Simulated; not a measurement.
Structure: In4As3N, ordered on the zincblende lattice (Amm2) with 8 atoms a cell, at its r2SCAN minimum. Space group Amm2 (No. 38), orthorhombic; a = 4.102 Å, b = 8.288 Å, c = 11.681 Å in the conventional setting, 24.82 Å³ an atom. Around N lie 4 In at 2.23–2.36 Å; around As lie 4 In at 2.56–2.69 Å; around As lie 4 In at 2.57–2.64 Å; around In lie 2 N at 2.36 Å and 2 As at 2.69 Å; around In lie 1 N at 2.23 Å and 3 As at 2.62–2.64 Å; around In lie 4 As at 2.56–2.57 Å.

```cif
data_structure
_symmetry_space_group_name_H-M 'Amm2'
_symmetry_Int_Tables_number 38
_cell_length_a 4.1024
_cell_length_b 8.2884
_cell_length_c 11.6813
_cell_angle_alpha 90.000
_cell_angle_beta 90.000
_cell_angle_gamma 90.000
_cell_volume 397.19
loop_
_atom_site_label
_atom_site_type_symbol
_atom_site_symmetry_multiplicity
_atom_site_Wyckoff_symbol
_atom_site_fract_x
_atom_site_fract_y
_atom_site_fract_z
_atom_site_occupancy
N1 N 2 a 0.00000 0.50000 0.50148 1
As1 As 4 e 0.50000 0.74451 0.24922 1
As2 As 2 a 0.00000 0.50000 0.00411 1
In1 In 2 b 0.50000 0.50000 0.40111 1
In2 In 4 d 0.00000 0.77987 0.11157 1
In3 In 2 b 0.50000 0.50000 0.87173 1
```

The questions ask for values computed with a PAW code on this geometry. The cell comes from a prototype generator: it can be a known phase or a hypothetical one. No magnetic order is allowed.

Task: Is there a gap with r2SCAN, and of what kind?

Result: r2SCAN gives no gap: the lowest nominally empty band dips 0.09 eV below the top of the last filled one (its bottom at Γ–Z (0.30 of the way from Γ), the top at Γ), so the cell is a metal or semimetal at this level.

Task: Estimate the gap with PBE on 6×4×4.

Result: PBE gives no gap: the lowest nominally empty band dips 0.19 eV below the top of the last filled one (its bottom at Γ–Z (0.30 of the way from Γ), the top at Γ), so the cell is a metal or semimetal at this level.

Task: How does the gap change from r2SCAN to PBE+SOC (6×4×4)?

Result: PBE+SOC gives no gap: the lowest nominally empty band dips 0.17 eV below the top of the last filled one (its bottom at Γ–Z (0.30 of the way from Γ), the top at Γ), so the cell is a metal or semimetal at this level. Spin-orbit coupling itself accounts for +0.020 eV.

Task: What does HSE06 give for the gap (4×2×2 mesh)?

Result: The HSE06 gap is indirect, 0.15 eV (Γ to Γ–Z (0.30 of the way from Γ)), below the direct gap of 0.22 eV at Γ.

Only the levels marked +SOC include spin-orbit coupling.

Where an edge lies off the special points, it is a point of the mesh or the k point where a search put PBE's edge or least direct gap, reused for the other functionals, whose own edges may lie a little apart.

The meshes of the hybrids are coarse, so their gaps aren't converged to the digits shown.

Run times: 6 timed runs behind this (inputs of 8 atoms) took 19 s to 2.5 min of wall time each (median 79 s), on 4 threads of Intel Xeon Platinum 8175M (Skylake/Cascade Lake). Among them: r2SCAN single point, 19 s; PBE band structure, 20 s; PBE relaxation, 78 s; r2SCAN relaxation, 82 s; HSE06 single point, 2.5 min. Launch command: `dft run input.yaml --threads 4 --pin off --max-ram 6451MiB --backend cpu --events-out ev --progress --plain --runs-dir out`. This isn't a like-for-like benchmark. The hosts were shared with other jobs. The program was a development build.
